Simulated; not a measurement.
Trial structures of GeW: starts and ends

Method: DFT PBE, scalar-relativistic, plane waves, PAW. All cells share a 420 eV cutoff and Γ-centred k meshes spaced about 0.3 Å⁻¹ or finer (0.25 for metals, 2π included). No spin polarisation in the final relaxations.

Each guess was relaxed in cell and atoms at zero pressure, within the symmetry of its start. These are static total energies at zero pressure. Coordination counts Ge atoms around W (those within 1.25 times the shortest such distance or 1.15 times the sum of covalent radii, 1.27 where that leaves under three; a plus sign parts nearer from farther groups; a slash parts the counts of unlike sites).

| guess | made from | start group | V start (Å³/atom) | end group | V end (Å³/atom) | coordination at the end | gap on mesh (eV) | E over the lowest end (meV/atom) |
| --- | --- | --- | --- | --- | --- | --- | --- | --- |
| 1 | a cell proposed by chemical analogy | P4/nmm | 17.4 | P4/nmm | 15.5 | W 4+2 | 0 | 0 |
| 2 | a cell proposed by chemical analogy | P4/nmm | 17.4 | P4/nmm | 17.0 | W 1/4+1 | 0 | 141 |
| 3 | GeRh type | Pnma | 16.7 | Pnma (MnP) | 16.4 | W 6 | 0 | 66 |
| 4 | a cell proposed by chemical analogy | P2_13 | 17.4 | ? | ? | ? | ? | ? |

Guess 4 as it starts:

```cif
data_structure
_symmetry_space_group_name_H-M 'P2_13'
_symmetry_Int_Tables_number 198
_cell_length_a 5.1800
_cell_length_b 5.1800
_cell_length_c 5.1800
_cell_angle_alpha 90.000
_cell_angle_beta 90.000
_cell_angle_gamma 90.000
_cell_volume 138.99
loop_
_atom_site_label
_atom_site_type_symbol
_atom_site_symmetry_multiplicity
_atom_site_Wyckoff_symbol
_atom_site_fract_x
_atom_site_fract_y
_atom_site_fract_z
_atom_site_occupancy
Ge1 Ge 4 a 0.84200 0.84200 0.84200 1
W1 W 4 a 0.13700 0.13700 0.13700 1
```

Question: Predict the end of this guess and its energy over the lowest end.

Answer: It ends in the FeSi (B20) type, space group P2_13 (No. 198), with a = 5.005 Å, 15.7 Å³/atom and no gap. It lies 60 meV/atom over the lowest end, above guess 1 and within the noise of guess 3. Counting Ge atoms around W, this end has W 7 and the lowest (guess 1) has W 4+2.

```
CELL_PARAMETERS angstrom
5.00525 0.00000 0.00000
0.00000 5.00525 0.00000
0.00000 0.00000 5.00525
ATOMIC_POSITIONS crystal
Ge 0.84695 0.84695 0.84695
Ge 0.34695 0.65305 0.15305
Ge 0.15305 0.34695 0.65305
Ge 0.65305 0.15305 0.34695
W 0.13638 0.13638 0.13638
W 0.63638 0.36362 0.86362
W 0.86362 0.63638 0.36362
W 0.36362 0.86362 0.63638
```

The zero of energy is the elements' standard structures at the same level; no fitted shifts are applied.

Question: Is the lowest end bound against the elements?

Answer: No: its formation energy is +0.07 eV/atom. It can't be a ground state, since the elements alone are lower.

The k mesh leaves some 4 meV/atom of noise in the energy of each metallic cell. These runs have no spin–orbit coupling, which can matter for W. Cells relaxed within their symmetry can be saddle points. A lower structure may well exist outside this small set. Some candidate types were left out of the draw beforehand, so a known form may be missing.

Cost: 8 of the runs behind this (PBE cell relaxation; inputs of 4 to 8 atoms) needed 13 s to 3 min of wall time each (median 36 s), on one thread of Intel Xeon Gold 6455B (Sapphire Rapids). Launch command: `dft run input.yaml --threads 1 --pin off --max-ram 2560MiB --backend cpu --events-out ev --progress --plain --runs-dir out`. The hosts were shared with other jobs. The program was a development build.
